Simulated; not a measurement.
# Energy ranking of HfZr2Si2 structures

The calculation used an electronic-structure code, DFT PBE, scalar-relativistic, plane waves, PAW. Settings: cutoff 420 eV, Γ-centred meshes spaced at most about 0.3 Å⁻¹, and about 0.25 Å⁻¹ or finer for metals (2π included), Gaussian smearing. No spin polarisation.

The zero of energy is the elements' standard structures at the same level; no fitted shifts are applied.

All energies are static (0 K, no zero-point motion). Larger cells and other orderings weren't all tried, so the list isn't exhaustive. Spin–orbit coupling, which can matter for Hf, is left out.

Invented guesses were relaxed alike, and ends that match in structure were merged. ΔE counts from the first row. Coordination counts Si atoms around Hf and Zr (those within 1.25 times the shortest such distance or 1.15 times the sum of covalent radii, 1.27 where that leaves under three; a plus sign parts nearer from farther groups; the shortest distance is added where it exceeds 1.18 times the sum of covalent radii). The ends were matched against large subsets of the Crystallography Open Database and the Materials Project, so a missing match doesn't prove that a structure is unreported.

| # | reached from | type and space group | atoms | Å³/atom | coordination | ΔE (meV/atom) | gap on mesh (eV) | in databases |
| --- | --- | --- | --- | --- | --- | --- | --- | --- |
| 1 | CeSi2Ag2 type (I4/mmm) | I4/mmm (No. 139) | 5 | 19.3 | Hf 8, Zr 4 | 0 | 0.00 | no match |
| 2 | random cell | P4/mmm (No. 123) | 5 | 21.8 | Hf 4+8 from 3.5 Å, Zr 2+4 | 835 | 0.00 | no match |
| 3 | random cell | P-3m1 (No. 164) | 5 | 25.4 | Hf 2, Zr 3 | 849 | 0.00 | no match |

The lowest: Space group I4/mmm (No. 139), tetragonal, a = 4.027 Å, c = 11.926 Å. Around Zr lie 4 Si at 2.73 Å, 4 Zr at 2.85 Å and 4 Hf at 3.60 Å; around Hf lie 8 Si at 3.07 Å and 8 Zr at 3.60 Å; Si has 1 Si at 2.27 Å, 4 Zr at 2.73 Å and 4 Hf at 3.07 Å. Its energy over the elements is −0.47 eV/atom. Whether it is stable depends on the other phases of the system, which aren't compared here. An observed structure of this formula, if there is one, may be missing.

```cif
data_structure
_symmetry_space_group_name_H-M 'P 1'
_symmetry_Int_Tables_number 1
_cell_length_a 6.6079
_cell_length_b 6.6079
_cell_length_c 6.6079
_cell_angle_alpha 144.519
_cell_angle_beta 144.519
_cell_angle_gamma 51.051
_cell_volume 96.69
loop_
_atom_site_label
_atom_site_type_symbol
_atom_site_fract_x
_atom_site_fract_y
_atom_site_fract_z
_atom_site_occupancy
Zr1 Zr 0.25000 0.75000 0.50000 1
Zr2 Zr 0.75000 0.25000 0.50000 1
Hf1 Hf 0.00000 0.00000 0.00000 1
Si1 Si 0.59514 0.59514 0.00000 1
Si2 Si 0.40486 0.40486 0.00000 1
```

The second: Space group P4/mmm (No. 123), tetragonal, a = 4.927 Å, c = 4.481 Å. Around Zr lie 2 Si at 2.46 Å, 4 Hf at 3.33 Å and 4 Si at 3.33 Å; Hf has 8 Zr at 3.33 Å, 4 Si at 3.48 Å and 8 Si at 4.14 Å; Si on its first site has 2 Si at 2.24 Å and 4 Zr at 2.46 Å; Si on its second site is surrounded by 2 Si at 2.24 Å, 8 Zr at 3.33 Å and 4 Hf at 3.48 Å. Counting Si atoms around Hf and Zr, the first has Hf 8, Zr 4 and the second has Hf 4+8 from 3.5 Å, Zr 2+4. The first holds Si–Si pairs (shortest 2.27 Å); the second holds Si–Si chains (shortest 2.24 Å). Cells relaxed within their symmetry can be saddle points.

```cif
data_structure
_symmetry_space_group_name_H-M 'P4/mmm'
_symmetry_Int_Tables_number 123
_cell_length_a 4.9271
_cell_length_b 4.9271
_cell_length_c 4.4806
_cell_angle_alpha 90.000
_cell_angle_beta 90.000
_cell_angle_gamma 90.000
_cell_volume 108.77
loop_
_atom_site_label
_atom_site_type_symbol
_atom_site_symmetry_multiplicity
_atom_site_Wyckoff_symbol
_atom_site_fract_x
_atom_site_fract_y
_atom_site_fract_z
_atom_site_occupancy
Zr1 Zr 2 f 0.50000 0.00000 0.00000 1
Hf1 Hf 1 b 0.00000 0.00000 0.50000 1
Si1 Si 1 c 0.50000 0.50000 0.00000 1
Si2 Si 1 d 0.50000 0.50000 0.50000 1
```

Some types were kept out of the candidates beforehand, so the set may lack a known form.
